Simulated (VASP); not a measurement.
# Ti2C (P4_2/mnm) in VASP: notebook

The runs below take Ti2C through relaxation of cell and atoms, with PBE.

All numbers are computed with VASP 6.6.1; they aren't measurements. Logs are shortened: lines on timing, memory, paths and dates and some standing lists are left out, and cuts for length are marked.

### Step 1. Starting point

Symmetry: P4_2/mnm, No. 136, tetragonal system. The conventional cell has a = 5.029 Å, b = 5.029 Å, c = 3.140 Å, α = 90.00°, β = 90.00°, γ = 90.00°. Around Ti (site symmetry m2m) lie 3 C at 2.12 to 2.13 Å. Around C (site symmetry mmm) lie 6 Ti at 2.12 to 2.13 Å.

The cell was built by a generator and needn't be a form met in nature.

### Step 2. Relaxation of cell and atoms, PBE

Contents of INCAR:

```
PREC = Accurate ; ENCUT = 520
EDIFF = 1E-6 ; ISMEAR = 0
SIGMA = 0.1 ; LREAL = F
LASPH = T ; NELM = 120
ALGO = Normal ; ISIF = 3
LWAVE = F ; LCHARG = F
GGA = PE ; IBRION = 2
NSW = 90 ; EDIFFG = -0.01
KPAR = 4
```

Contents of KPOINTS:

```
regular mesh
0
Gamma
  6 6 10
```

Contents of POSCAR:

```
Ti2C
1.0
    5.0290000000      0.0000000000      0.0000000000
    0.0000000000      5.0290000000      0.0000000000
    0.0000000000      0.0000000000      3.1400000000
Ti C
4 2
Direct
    0.2010820400      0.7989179600      0.5000000000
    0.7989179600      0.2010820400      0.5000000000
    0.7010820400      0.7010820400      0.0000000000
    0.2989179600      0.2989179600      0.0000000000
    0.0000000000      0.0000000000      0.0000000000
    0.5000000000      0.5000000000      0.5000000000
```

Potentials or basis: VASP PAW PBE potentials, release 64 (Ti_sv, C).

Run with:

```
$ cat potpaw_PBE.64/Ti_sv/POTCAR potpaw_PBE.64/C/POTCAR > POTCAR
$ mpirun -np 4 vasp_std > vasp.out
```

OUTCAR:

```text
PREC = Accurate
   ENCUT = 520
   EDIFF = 1E-6
   ISMEAR = 0
   LREAL = F
   LASPH = T
   NELM = 120
   ISIF = 3
   GGA = PE
   IBRION = 2
   NSW = 90
   EDIFFG = -0.01

 ion  position               nearest neighbor table
   1  0.201  0.799  0.500-   5 2.12   5 2.12   6 2.13   2 2.86
   2  0.799  0.201  0.500-   5 2.12   5 2.12   6 2.13   1 2.86
   3  0.701  0.701  0.000-   6 2.12   6 2.12   5 2.13   4 2.86
   4  0.299  0.299  0.000-   6 2.12   6 2.12   5 2.13   3 2.86
   5  0.000  0.000  0.000-   1 2.12   2 2.12   1 2.12   2 2.12   3 2.13   4 2.13
   6  0.500  0.500  0.500-   3 2.12   4 2.12   3 2.12   4 2.12   1 2.13   2 2.13

  LATTYP: Found a simple tetragonal cell.
 ALAT       =     5.0290000000
 C/A-ratio  =     0.6243786041

  Lattice vectors:

 A1 = (   5.0290000000,   0.0000000000,   0.0000000000)
 A2 = (   0.0000000000,   5.0290000000,   0.0000000000)
 A3 = (   0.0000000000,   0.0000000000,   3.1400000000)

Analysis of symmetry for initial positions (statically):
=====================================================================
 Subroutine PRICEL returns:
 Original cell was already a primitive cell.

 Routine SETGRP: Setting up the symmetry group for a
 simple tetragonal supercell.

 Subroutine GETGRP returns: Found 16 space group operations
 (whereof  8 operations were pure point group operations)
 out of a pool of 16 trial point group operations.

The static configuration has the point symmetry D_2h.
 The point group associated with its full space group is D_4h.

Analysis of symmetry for dynamics (positions and initial velocities):
=====================================================================
 Subroutine PRICEL returns:
 Original cell was already a primitive cell.

 Routine SETGRP: Setting up the symmetry group for a
 simple tetragonal supercell.

 Subroutine GETGRP returns: Found 16 space group operations
 (whereof  8 operations were pure point group operations)
 out of a pool of 16 trial point group operations.

The dynamic configuration has the point symmetry D_2h.
 The point group associated with its full space group is D_4h.

 Subroutine INISYM returns: Found 16 space group operations
 (whereof  8 operations are pure point group operations),
 and found     1 'primitive' translations

----------------------------------------------------------------------------------------

                                     Primitive cell

  volume of cell :      79.4132

  direct lattice vectors                    reciprocal lattice vectors
     5.029000000  0.000000000  0.000000000     0.198846689  0.000000000  0.000000000
     0.000000000  5.029000000  0.000000000     0.000000000  0.198846689  0.000000000
     0.000000000  0.000000000  3.140000000     0.000000000  0.000000000  0.318471338

  length of vectors
     5.029000000  5.029000000  3.140000000     0.198846689  0.198846689  0.318471338

  position of ions in fractional coordinates (direct lattice)
     0.201082040  0.798917960  0.500000000
     0.798917960  0.201082040  0.500000000
     0.701082040  0.701082040  0.000000000
     0.298917960  0.298917960  0.000000000
     0.000000000  0.000000000  0.000000000
     0.500000000  0.500000000  0.500000000

  ion indices of the primitive-cell ions
   primitive index   ion index
                 1           1
                 2           2
                 3           3
                 4           4
                 5           5
                 6           6

----------------------------------------------------------------------------------------

 KPOINTS: regular mesh

Automatic generation of k-mesh.
 Grid dimensions read from file:
 generate k-points for:    6    6   10

 Generating k-lattice:

  Cartesian coordinates                     Fractional coordinates (reciprocal lattice)
     0.033141115  0.000000000  0.000000000     0.166666667  0.000000000  0.000000000
     0.000000000  0.033141115  0.000000000     0.000000000  0.166666667  0.000000000
     0.000000000  0.000000000  0.031847134     0.000000000  0.000000000  0.100000000

  Length of vectors
     0.033141115  0.033141115  0.031847134

  Shift w.r.t. Gamma in fractional coordinates (k-lattice)
     0.000000000  0.000000000  0.000000000

 Subroutine IBZKPT returns following result:
 ===========================================

 Found     60 irreducible k-points:

 Following reciprocal coordinates:
            Coordinates               Weight
  0.000000  0.000000  0.000000      1.000000
  0.166667  0.000000  0.000000      4.000000
  0.333333  0.000000  0.000000      4.000000
  0.500000  0.000000  0.000000      2.000000
  0.166667  0.166667  0.000000      4.000000
  0.333333  0.166667  0.000000      8.000000
[... 16 lines left out ...]
  0.333333  0.000000  0.200000      8.000000
  0.500000  0.000000  0.200000      4.000000
 [... further k-points ...]
   k-points           NKPTS =     60   k-points in BZ     NKDIM =     60   number of bands    NBANDS=     33
   number of dos      NEDOS =    301   number of ions     NIONS =      6
   total plane-waves  NPLWV =  38400
   dimension x,y,z NGX =    40 NGY =   40 NGZ =   24
   dimension x,y,z NGXF=    80 NGYF=   80 NGZF=   48
   ions per type =               4   2
   NGX,Y,Z   is equivalent  to a cutoff of  13.22, 13.22, 12.71 a.u.
   NGXF,Y,Z  is equivalent  to a cutoff of  26.45, 26.45, 25.41 a.u.
 SYSTEM =  unknown system
   PREC   = accura    normal or accurate (medium, high low for compatibility)
   ISTART =      0    job   : 0-new  1-cont  2-samecut
   ICHARG =      2    charge: 1-file 2-atom 10-const
   ISPIN  =      1    spin polarized calculation?
   LNONCOLLINEAR =      F non collinear calculations
   LSORBIT =      F    spin-orbit coupling
   LASPH  =      T    aspherical Exc in radial PAW
   ENCUT  =  520.0 eV  38.22 Ry    6.18 a.u.   9.35  9.35  5.84*2*pi/ulx,y,z
   NELM   =    120;   NELMIN=  2; NELMDL= -5     # of ELM steps
   EDIFF  = 0.1E-05   stopping-criterion for ELM
   LREAL  =      F    real-space projection
   EDIFFG = -.1E-01   stopping-criterion for IOM
   NSW    =     90    number of steps for IOM
   IBRION =      2    ionic relax: 0-MD 1-quasi-New 2-CG
   NFREE  =      1    steps in history (QN), initial steepest desc. (CG)
   ISIF   =      3    stress and relaxation
   ISYM   =      2    0-nonsym 1-usesym 2-fastsym
   POTIM  = 0.5000    time-step for ionic-motion
   TEBEG  =    0.0;   TEEND  =   0.0 temperature during run
   PSTRESS=    0.0 pullay stress
   NELECT =      56.0000    total number of electrons
   NUPDOWN=      -1.0000    fix difference up-down
   EMIN   =  10.00;   EMAX   =-10.00  energy-range for DOS
   EFERMI =   0.00;   METHOD = LEGACY
   ISMEAR =     0;   SIGMA  =   0.10  broadening in eV -4-tet -1-fermi 0-gaus
   EFERMI_NEDOS =   21; number of points for ismear=-14 and -15
   IALGO  =     38    algorithm
   IMIX   =      4    mixing-type and parameters
     AMIX     =   0.40;   BMIX     =  1.00
     AMIX_MAG =   1.60;   BMIX_MAG =  1.00
  volume/ion in A,a.u.               =      13.24        89.32
  Fermi-wavevector in a.u.,A,eV,Ry     =   1.457158  2.753629 28.889364  2.123308
  Thomas-Fermi vector in A             =   2.573992
   LORBIT       =      0    0 simple, 1 ext, 2 COOP (PROOUT), +10 PAW based schemes
   GGA     = PE    functional components
   LHFCALC =     F    Hartree Fock is set to
   AEXX    =    0.0000 exact exchange contribution
   IVDW    =     0    specifies the selected vdW correction
   LEPSILON=     F    determine dielectric tensor
   LRPA    =     F    only Hartree local field effects (RPA)
 conjugate gradient relaxation of ions
 non-spin polarized calculation
 Gauss-broadening in eV      SIGMA  =   0.10
  energy-cutoff  :      520.00
  volume of cell :       79.41
 maximum number of plane-waves:      2172
 NGX is ok and might be reduce to    40
   NGX = 19   NGY = 19   NGZ = 11

--------------------------------------- Ionic step        1  -------------------------------------------

 number of electron      55.9999990 magnetization

 Free energy of the ion-electron system (eV)
  ---------------------------------------------------
  ext. energy  EPLUGINS =         0.00000000
  ---------------------------------------------------
  free energy    TOTEN  =       -53.64206427 eV

  energy without entropy =      -53.62245715  energy(sigma->0) =      -53.63226071

------------------------ aborting loop because EDIFF is reached ----------------------------------------

  FORCE on cell =-STRESS in cart. coord.  units (eV):
  Direction    XX          YY          ZZ          XY          YZ          ZX
  --------------------------------------------------------------------------------------
  -------------------------------------------------------------------------------------
  Total        0.0603021      0.0603021     -0.0280093     -0.0000000      0.0000000      0.0000000
  in kB        1.2166058      1.2166058     -0.5650937     -0.0000000      0.0000000      0.0000000
  external PRESSURE =       0.6227060 kB  Pullay stress =       0.0000000 kB

 VOLUME and BASIS-vectors are now :
 -----------------------------------------------------------------------------
  energy-cutoff  :      520.00
  volume of cell :       79.41
      direct lattice vectors                 reciprocal lattice vectors
     5.029000000  0.000000000  0.000000000     0.198846689  0.000000000  0.000000000
     0.000000000  5.029000000  0.000000000     0.000000000  0.198846689  0.000000000
     0.000000000  0.000000000  3.140000000     0.000000000  0.000000000  0.318471338
[... 121 lines left out ...]
 POSITION                                       TOTAL-FORCE (eV/Angst)
 -----------------------------------------------------------------------------------
      1.01291      4.01699      1.56871        -0.006020      0.006020      0.000000
      4.01699      1.01291      1.56871         0.006020     -0.006020     -0.000000
      3.52786      3.52786      0.00000        -0.006020     -0.006020     -0.000000
      1.50204      1.50204      3.13742         0.006020      0.006020      0.000000
      0.00000      0.00000      0.00000         0.000000      0.000000      0.000000
      2.51495      2.51495      1.56871         0.000000      0.000000      0.000000
 -----------------------------------------------------------------------------------
    total drift:                               -0.000000      0.000000     -0.000000

  FREE ENERGIE OF THE ION-ELECTRON SYSTEM (eV)
  ---------------------------------------------------
  free  energy   TOTEN  =       -53.6421696245 eV

  energy  without entropy=      -53.6225615012  energy(sigma->0) =      -53.63236556

--------------------------------------- Ionic step        5  -------------------------------------------

 number of electron      55.9999991 magnetization

 Free energy of the ion-electron system (eV)
  ---------------------------------------------------
  ext. energy  EPLUGINS =         0.00000000
  ---------------------------------------------------
  free energy    TOTEN  =       -53.64219293 eV

  energy without entropy =      -53.62257304  energy(sigma->0) =      -53.63238298

 E-fermi :   8.1138     XC(G=0): -11.8232

 val. band max:        8.0945235626   @ k =   0.5000   0.3333   0.2000
 cond. band min:       8.1305543979   @ k =   0.5000   0.0000   0.4000
 fundamental gap:      0.0360308353
 Fermi energy:         8.1137685718

 k-point     1 :       0.0000    0.0000    0.0000
  band No.  band energies     occupation
      1     -48.4670      2.00000
      2     -48.3812      2.00000
      3     -48.3812      2.00000
      4     -48.3522      2.00000
      5     -24.9970      2.00000
      6     -24.9045      2.00000
[... 853 lines left out ...]
     32       9.6391      0.00000
     33      10.1038      0.00000

 [... further k-points ...]
[... 5 lines left out ...]
  --------------------------------------------------------------------------------------
  -------------------------------------------------------------------------------------
  Total        0.0206255      0.0206255      0.0214544      0.0000000      0.0000000      0.0000000
  in kB        0.4160570      0.4160570      0.4327763      0.0000000      0.0000000      0.0000000
  external PRESSURE =       0.4216301 kB  Pullay stress =       0.0000000 kB

 VOLUME and BASIS-vectors are now :
 -----------------------------------------------------------------------------
  energy-cutoff  :      520.00
  volume of cell :       79.43
      direct lattice vectors                 reciprocal lattice vectors
     5.030584128  0.000000000  0.000000000     0.198784072  0.000000000  0.000000000
    -0.000000000  5.030584128  0.000000000    -0.000000000  0.198784072  0.000000000
     0.000000000  0.000000000  3.138528596     0.000000000  0.000000000  0.318620643

 POSITION                                       TOTAL-FORCE (eV/Angst)
 -----------------------------------------------------------------------------------
      1.01274      4.01784      1.56926        -0.001044      0.001044      0.000000
      4.01784      1.01274      1.56926         0.001044     -0.001044      0.000000
      3.52804      3.52804      0.00000        -0.001044     -0.001044      0.000000
      1.50255      1.50255      0.00000         0.001044      0.001044     -0.000000
      0.00000      0.00000      0.00000        -0.000000      0.000000      0.000000
      2.51529      2.51529      1.56926        -0.000000      0.000000      0.000000
 -----------------------------------------------------------------------------------
    total drift:                               -0.000000      0.000000      0.000000

  FREE ENERGIE OF THE ION-ELECTRON SYSTEM (eV)
  ---------------------------------------------------
  free  energy   TOTEN  =       -53.6421929288 eV

  energy  without entropy=      -53.6225730370  energy(sigma->0) =      -53.63238298

 reached required accuracy - stopping structural energy minimisation
```

Wall time 3.4 min (4 MPI ranks of AMD EPYC 7R13 (Zen 3), shared host); peak memory 0.25 GiB.

What came out:

- Free energy: -53.6422 eV
- Relaxed volume: 13.24 Å³/atom
- Relaxed cell: a = 5.031 Å, b = 5.031 Å, c = 3.139 Å, α = 90.00°, β = 90.00°, γ = 90.00°
- Space group after relaxing (to 0.05 Å): P4_2/mnm (No. 136)
- Energy gained by relaxing: 0.0 meV/atom
- Ionic steps: 5
- Pressure after relaxing: 0.0 GPa
- Band gap on the k mesh: none (metal or under the smearing width)

Step by step:
```tsv
step	energy change (eV)	largest force (eV/Å)	pressure (GPa)	volume (Å³)
1	0.0000	0.0322	0.06	79.41
2	-0.0001	0.0004	-0.12	79.47
3	-0.0001	0.0046	-0.12	79.46
4	-0.0001	0.0085	0.09	79.38
5	-0.0001	0.0015	0.04	79.43
```

Final structure:
```
Ti C
1.0
     5.03058    0.00000    0.00000
     0.00000    5.03058    0.00000
     0.00000    0.00000    3.13853
Ti C
4 2
Direct
  0.20132 0.79868 0.50000
  0.79868 0.20132 0.50000
  0.70132 0.70132 0.00000
  0.29868 0.29868 0.00000
  0.00000 0.00000 0.00000
  0.50000 0.50000 0.50000
```

Levels at points of the mesh, in eV from the Fermi level:
| k point | band 24 | band 25 | band 26 | band 27 | band 28 | band 29 | band 30 | band 31 | band 32 | band 33 |
| --- | --- | --- | --- | --- | --- | --- | --- | --- | --- | --- |
| (0.00, 0.00, 0.00) | -2.43 | -1.14 | -0.83 | -0.05 | 0.79 | 0.92 | 1.20 | 1.20 | 1.41 | 1.73 |
| (0.50, 0.00, 0.00) | -2.35 | -1.20 | -1.20 | -0.18 | -0.18 | 1.33 | 1.33 | 1.71 | 1.71 | 1.84 |
| (0.50, 0.50, 0.00) | -2.25 | -0.68 | -0.68 | -0.35 | -0.35 | 1.34 | 1.34 | 1.36 | 1.36 | 1.97 |
| (0.00, 0.00, 0.50) | -2.48 | -0.70 | -0.70 | -0.62 | -0.62 | -0.58 | -0.58 | 2.36 | 2.36 | 2.48 |
| (0.50, 0.00, 0.50) | -2.07 | -0.98 | -0.98 | -0.67 | -0.67 | -0.10 | -0.10 | 2.15 | 2.15 | 2.58 |
| (0.50, 0.50, 0.50) | -2.70 | -0.26 | -0.26 | -0.20 | -0.20 | -0.18 | -0.18 | 1.29 | 1.29 | 2.57 |

### Step 3. Relaxation of cell and atoms, PBE

Contents of INCAR:

```
PREC = Accurate ; ENCUT = 520
EDIFF = 1E-7 ; ISMEAR = 0
SIGMA = 0.1 ; LREAL = F
LASPH = T ; NELM = 120
ALGO = Normal ; ISIF = 3
LWAVE = F ; LCHARG = F
GGA = PE ; IBRION = 2
NSW = 60 ; EDIFFG = -0.005
POTIM = 0.3 ; KPAR = 4
```

KPOINTS is that of step 2.

Contents of POSCAR:

```
Ti2C                                    
1.0
    5.0305841281      0.0000000000      0.0000000000
   -0.0000000000      5.0305841281      0.0000000000
    0.0000000000      0.0000000000      3.1385285958
  Ti              C             
     4     2
Direct
     0.2013174128615429    0.7986825871384570    0.5000000000000000
     0.7986825871384570    0.2013174128615429    0.5000000000000000
     0.7013174128615430    0.7013174128615430    0.0000000000000000
     0.2986825871384570    0.2986825871384570    0.0000000000000000
     0.0000000000000000    0.0000000000000000    0.0000000000000000
     0.5000000000000000    0.5000000000000000    0.5000000000000000
```

Potentials or basis: VASP PAW PBE potentials, release 64 (Ti_sv, C).

Run with:

```
$ cat potpaw_PBE.64/Ti_sv/POTCAR potpaw_PBE.64/C/POTCAR > POTCAR
$ mpirun -np 4 vasp_std > vasp.out
```

It took 74 s on 4 MPI ranks of AMD EPYC 7R13 (Zen 3), shared host; peak memory 0.24 GiB.

It converged, with:

```yaml
Free_energy: -53.6422 eV
Pressure_after_relaxing: 0.0 GPa
Band_gap_on_the_k_mesh: none (metal or under the smearing width)
```

Final structure:
```
CELL_PARAMETERS angstrom
5.03058 0.00000 0.00000
0.00000 5.03058 0.00000
0.00000 0.00000 3.13853
ATOMIC_POSITIONS crystal
Ti 0.20132 0.79868 0.50000
Ti 0.79868 0.20132 0.50000
Ti 0.70132 0.70132 0.00000
Ti 0.29868 0.29868 0.00000
C 0.00000 0.00000 0.00000
C 0.50000 0.50000 0.50000
```

Levels at points of the mesh, in eV from the Fermi level:
| k point | band 26 | band 27 | band 28 | band 29 | band 30 | band 31 |
| --- | --- | --- | --- | --- | --- | --- |
| (0.00, 0.00, 0.00) | -0.83 | -0.05 | 0.79 | 0.92 | 1.20 | 1.20 |
| (0.50, 0.00, 0.00) | -1.20 | -0.18 | -0.18 | 1.33 | 1.33 | 1.71 |
| (0.50, 0.50, 0.00) | -0.68 | -0.35 | -0.35 | 1.34 | 1.34 | 1.36 |
| (0.00, 0.00, 0.50) | -0.70 | -0.62 | -0.62 | -0.58 | -0.58 | 2.36 |
| (0.50, 0.00, 0.50) | -0.98 | -0.67 | -0.67 | -0.10 | -0.10 | 2.15 |
| (0.50, 0.50, 0.50) | -0.26 | -0.20 | -0.20 | -0.18 | -0.18 | 1.29 |

Caveat: the relaxation stopped at its first step, so nothing moved.
